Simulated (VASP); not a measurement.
# Input and output of a VASP PBEsol single-point calculation on CdI₂ (1T (CdI2) bulk)

INCAR

```
IBRION = -1
EDIFF = 1E-7
LCHARG = .FALSE.
LREAL = .FALSE.
ISMEAR = 0
SIGMA = 0.01
GGA = PS
NELM = 120
ENCUT = 520
LASPH = .TRUE.
NBANDS = 20
PREC = Accurate
NSW = 0
LWAVE = .FALSE.
ISIF = 2
```

KPOINTS

```
KPOINTS created by Atomic Simulation Environment
0
Gamma
12 12 4
0 0 0
```

KPOINTS_OPT

```
special points
8
Reciprocal
0.0000000000 0.0000000000 0.0000000000 1
0.5000000000 0.0000000000 0.0000000000 1
0.3333333333 0.3333333333 0.0000000000 1
0.0000000000 0.0000000000 0.5000000000 1
0.5000000000 0.0000000000 0.5000000000 1
0.3333333333 0.3333333333 0.5000000000 1
0.0000000000 0.0833333333 -0.2500000000 1
0.5000000000 0.0000000000 0.4000000000 1
```

POSCAR

```
Cd I
 1.0000000000000000
     4.2470087314419436   -0.0000000000000000   -0.0000000000000000
    -2.1235043657209718    3.6780174515230462   -0.0000000000000000
    -0.0000000000000000   -0.0000000000000000    6.8950252109859944
 Cd  I
   1   2
Cartesian
  0.0000000000000000  0.0000000000000000 -0.0000000000000000
  0.0000000000000000  2.4520116343486968  1.7195742792296835
  2.1235043657209713  1.2260058171743484  5.1754509317563109
```

VASP ran with the recommended PBE PAW datasets (26 valence electrons in the cell).

Command

```
mpirun -np 1 vasp_std
```

From OUTCAR

```
k-points           NKPTS =     69   k-points in BZ     NKDIM =     69   number of bands    NBANDS=     20

   NELECT =      26.0000    total number of electrons

   dimension x,y,z NGX =    32 NGY =   32 NGZ =   54
   dimension x,y,z NGXF=    64 NGYF=   64 NGZF=  108

  energy-cutoff  :      520.00
  volume of cell :      107.70
      direct lattice vectors                 reciprocal lattice vectors
     4.247008731  0.000000000  0.000000000     0.235459841  0.135942802  0.000000000
    -2.123504366  3.678017452  0.000000000     0.000000000  0.271885605  0.000000000
     0.000000000  0.000000000  6.895025211     0.000000000  0.000000000  0.145032102

 k-points in reciprocal lattice and weights: KPOINTS created by Atomic Simulation Env
   0.00000000  0.00000000  0.00000000       0.002
   0.08333333 -0.00000000  0.00000000       0.010
   0.16666667 -0.00000000  0.00000000       0.010
   0.25000000 -0.00000000  0.00000000       0.010
   0.33333333  0.00000000  0.00000000       0.010
   0.41666667 -0.00000000  0.00000000       0.010
   0.50000000 -0.00000000  0.00000000       0.005
   0.08333333  0.08333333  0.00000000       0.010
   ...

 E-fermi :   1.9590

 k-point     1 :       0.0000    0.0000    0.0000
  band No.  band energies     occupation
      1     -10.2893      2.00000
      2      -9.5923      2.00000
      3      -5.6933      2.00000
      4      -5.6933      2.00000
      5      -5.5791      2.00000
      6      -5.4933      2.00000
      7      -5.4933      2.00000
      8      -1.9329      2.00000
      9       1.5499      2.00000
     10       1.5499      2.00000
     11       1.6962      2.00000
     12       1.7003      2.00000
     13       1.7003      2.00000
     14       4.1932      0.00000
     15       6.1865      0.00000
     16       8.1114      0.00000
     17       8.1114      0.00000
     18      10.1086      0.00000
     19      10.7604      0.00000
     20      10.9521      0.00000

 k-point     2 :       0.0833   -0.0000    0.0000
  band No.  band energies     occupation
      1     -10.2547      2.00000
      2      -9.5866      2.00000
      3      -5.6876      2.00000
      4      -5.6766      2.00000
      5      -5.5716      2.00000
      6      -5.4953      2.00000
      7      -5.4925      2.00000
      8      -1.8988      2.00000
      9       1.1165      2.00000
     10       1.3780      2.00000
     11       1.4851      2.00000
     12       1.7498      2.00000
     13       1.7805      2.00000
     14       4.5163      0.00000
     15       6.4764      0.00000
     16       7.7648      0.00000
     17       8.2100      0.00000
     18      10.2616      0.00000
     19      10.3953      0.00000
     20      10.6354      0.00000

 k-point     3 :       0.1667   -0.0000    0.0000
  band No.  band energies     occupation
      1     -10.1563      2.00000
      2      -9.5719      2.00000
      3      -5.6742      2.00000
      4      -5.6327      2.00000
      5      -5.5497      2.00000
      6      -5.4991      2.00000
      7      -5.4882      2.00000
      8      -1.8088      2.00000
      9       0.3717      2.00000
     10       0.9783      2.00000
     11       1.0948      2.00000
     12       1.7284      2.00000
     13       1.8230      2.00000
     14       5.0320      0.00000
     15       6.8508      0.00000
     16       7.5737      0.00000
     17       8.4103      0.00000
     18       9.4535      0.00000
     19       9.9249      0.00000
     20      10.8662      0.00000

 k-point     4 :       0.2500   -0.0000    0.0000
  band No.  band energies     occupation
      1     -10.0115      2.00000
      2      -9.5547      2.00000
      3      -5.6614      2.00000
      4      -5.5897      2.00000
      5      -5.5137      2.00000
      6      -5.4898      2.00000
      7      -5.4759      2.00000
      8      -1.7190      2.00000
      9      -0.2961      2.00000
     10       0.3960      2.00000
     11       0.8020      2.00000
     12       1.6497      2.00000
     13       1.8073      2.00000
     14       5.0920      0.00000
     15       6.8248      0.00000
     16       8.0766      0.00000
     17       8.4990      0.00000
     18       8.8876      0.00000
     19       9.7464      0.00000
     20      10.7726      0.00000

 k-point     5 :       0.3333    0.0000    0.0000
  band No.  band energies     occupation
      1      -9.8491      2.00000
      2      -9.5448      2.00000
      3      -5.6552      2.00000
      4      -5.5794      2.00000
      5      -5.4986      2.00000
      6      -5.4559      2.00000
      7      -5.4230      2.00000
      8      -1.7620      2.00000
      9      -0.6788      2.00000
     10      -0.0554      2.00000
     11       0.5533      2.00000
     12       1.4811      2.00000
     13       1.7667      2.00000
     14       4.7823      0.00000
     15       6.8403      0.00000
     16       8.0019      0.00000
     17       8.4267      0.00000
     18       8.9256      0.00000
     19      10.2518      0.00000
     20      10.8762      0.00000

 k-point     6 :       0.4167   -0.0000    0.0000
  band No.  band energies     occupation
      1      -9.7045      2.00000
      2      -9.5554      2.00000
      3      -5.6544      2.00000
      4      -5.5852      2.00000
      5      -5.4907      2.00000
      6      -5.4368      2.00000
      7      -5.3558      2.00000
      8      -1.9328      2.00000
      9      -0.8552      2.00000
     10      -0.1906      2.00000
     11       0.3881      2.00000
     12       1.2536      2.00000
     13       1.7306      2.00000
     14       4.5228      0.00000
     15       6.7652      0.00000
     16       7.7568      0.00000
     17       8.3237      0.00000
     18       9.1960      0.00000
     19      10.6749      0.00000
     20      11.2762      0.00000

 k-point     7 :       0.5000   -0.0000    0.0000
  band No.  band energies     occupation
      1      -9.6130      2.00000
      2      -9.5959      2.00000
      3      -5.6548      2.00000
      4      -5.5892      2.00000
      5      -5.4880      2.00000
      6      -5.4290      2.00000
      7      -5.3290      2.00000
      8      -2.0170      2.00000
      9      -0.9370      2.00000
     10      -0.1555      2.00000
     11       0.3303      2.00000
     12       1.1300      2.00000
     13       1.7166      2.00000
     14       4.4330      0.00000
     15       6.7219      0.00000
     16       7.6657      0.00000
     17       8.2809      0.00000
     18       9.3096      0.00000
     19      10.8534      0.00000
     20      11.4157      0.00000

 k-point     8 :       0.0833    0.0833    0.0000
  band No.  band energies     occupation
      1     -10.1881      2.00000
      2      -9.5764      2.00000
      3      -5.6784      2.00000
      4      -5.6453      2.00000
      5      -5.5578      2.00000
      6      -5.4978      2.00000
      7      -5.4902      2.00000
      8      -1.8364      2.00000
      9       0.6594      2.00000
     10       0.8540      2.00000
     11       1.5111      2.00000
     12       1.6080      2.00000
     13       1.7934      2.00000
     14       4.9265      0.00000
     15       6.9317      0.00000
     16       7.3835      0.00000
     17       8.3634      0.00000
     18       9.7235      0.00000
     19       9.9943      0.00000
     20      10.8274      0.00000

 k-point     9 :       0.1667    0.0833    0.0000
  band No.  band energies     occupation
      1     -10.0664      2.00000
      2      -9.5602      2.00000
      3      -5.6651      2.00000
      4      -5.5968      2.00000
      5      -5.5331      2.00000
      6      -5.4964      2.00000
      7      -5.4816      2.00000
      8      -1.7422      2.00000
      9       0.0069      2.00000
     10       0.3815      2.00000
     11       1.1464      2.00000
     12       1.5516      2.00000
     13       1.7792      2.00000
     14       5.1959      0.00000
     15       7.0527      0.00000
     16       7.7024      0.00000
     17       8.4622      0.00000
     18       9.1182      0.00000
     19       9.5068      0.00000
     20      10.9362      0.00000

 k-point    10 :       0.2500    0.0833    0.0000
  band No.  band energies     occupation
      1      -9.9127      2.00000
      2      -9.5457      2.00000
      3      -5.6539      2.00000
      4      -5.5719      2.00000
      5      -5.5054      2.00000
      6      -5.4702      2.00000
      7      -5.4556      2.00000
      8      -1.7122      2.00000
      9      -0.5014      2.00000
     10       0.0026      2.00000
     11       0.7239      2.00000
     12       1.4638      2.00000
     13       1.7025      2.00000
     14       5.0045      0.00000
     15       7.1000      0.00000
     16       8.1123      0.00000
     17       8.4520      0.00000
     18       8.7901      0.00000
     19       9.6470      0.00000
     20      10.9621      0.00000

 ...

  Total       -0.3490063     -0.3490063     -0.3118101      0.0000000      0.0000000      0.0000000
  in kB       -5.1917181     -5.1917181     -4.6383975      0.0000000      0.0000000      0.0000000
  external PRESSURE =      -5.0072779 kB  Pullay stress =       0.0000000 kB

 POSITION                                       TOTAL-FORCE (eV/Angst)
 -----------------------------------------------------------------------------------
      0.00000      0.00000      0.00000         0.000000      0.000000      0.000000
      0.00000      2.45201      1.71957        -0.000000     -0.000000     -0.122367
      2.12350      1.22601      5.17545         0.000000      0.000000      0.122367
 -----------------------------------------------------------------------------------
    total drift:                               -0.000000      0.000000     -0.000000

  FREE ENERGIE OF THE ION-ELECTRON SYSTEM (eV)
  ---------------------------------------------------
  free  energy   TOTEN  =        -6.3733033934 eV

  energy  without entropy=       -6.3733033934  energy(sigma->0) =       -6.37330339
```

```json
{
 "gap between bands v and c": "2.27 eV",
 "least direct gap": "2.49 eV",
 "pressure": "-0.5 GPa",
 "largest force": "0.12 eV/Å"
}
```

Band v is the last that the valence electrons fill when counted band by band, and c is the next.

The run took about 2.4 min on one core of a shared host (Intel Xeon Platinum 8488C) and held 0.37 GiB at most.
